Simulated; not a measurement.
Cd$_{2}$Hg with and without relativity

```xyz
3
Lattice="-2.0145 2.0145 4.4122 2.0145 -2.0145 4.4122 2.0145 2.0145 -4.4122" Properties=species:S:1:pos:R:3 pbc="T T T"
Cd    0.0000    0.0000    2.9451
Cd    0.0000    0.0000    5.8793
Hg    0.0000    0.0000    0.0000
```

The cell comes from a relaxation on PAW files under the same functional, begun from a database entry that needn't be the ground state.

All-electron LAPW under PBE, with a Γ-centred 13×13×13 k mesh, Fermi–Dirac smearing of 0.05 eV, no spin polarisation. The basis error target is 0.5 meV/atom. The same cell is solved at each level of relativity (Schrödinger's equation, the scalar-relativistic one), and each level may then relax the cell.

The elements are taken as Cd hcp, Hg alpha-Hg, each relaxed on PAW files under the same functional and computed by the same method as the compound; zero-point and thermal terms are left out. Formation energies keep the scalar-relativistic cells of compound and elements, so at the other levels neither side is at rest.

Spin–orbit coupling wasn't run.

```csv
level,P at the cell (GPa),gap (eV),ΔE(formation) at the fixed cells (eV/atom),relaxed V (Å³/atom)
scalar-relativistic,0.01,0.00,-0.004,23.87
non-relativistic,?,0.00,-0.024,?
```

**Question.** Give the missing entry: row "non-relativistic", column "relaxed V (Å³/atom)".

**Answer.** 25.53.

**Question.** Give the missing entry: row "non-relativistic", column "P at the cell (GPa)".

**Answer.** 4.11.

**Question.** Does scalar relativity shrink or swell this crystal?

**Answer.** It shrinks it by 6.5 % in volume against the non-relativistic cell.

**Question.** How do the Löwdin populations move when relativity is switched off?

**Answer.** Cd 5s 1.53 → 1.49, Hg 6s 1.71 → 1.50 electrons an atom. The projections hold only the shells that the free atoms fill, so charge of other character is partly counted to these shells and partly left out.

Time and hardware: 4 timed runs behind this (inputs of 3 atoms) took 3 to 11 min of wall time each, on one thread of Intel Xeon Platinum 8259CL (Skylake/Cascade Lake). Launch command: `dft run input.yaml --threads 1 --pin off --max-ram 3072MiB --backend cpu --events-out ev --progress --plain --runs-dir out`. The hosts were shared, and the program was a development build.
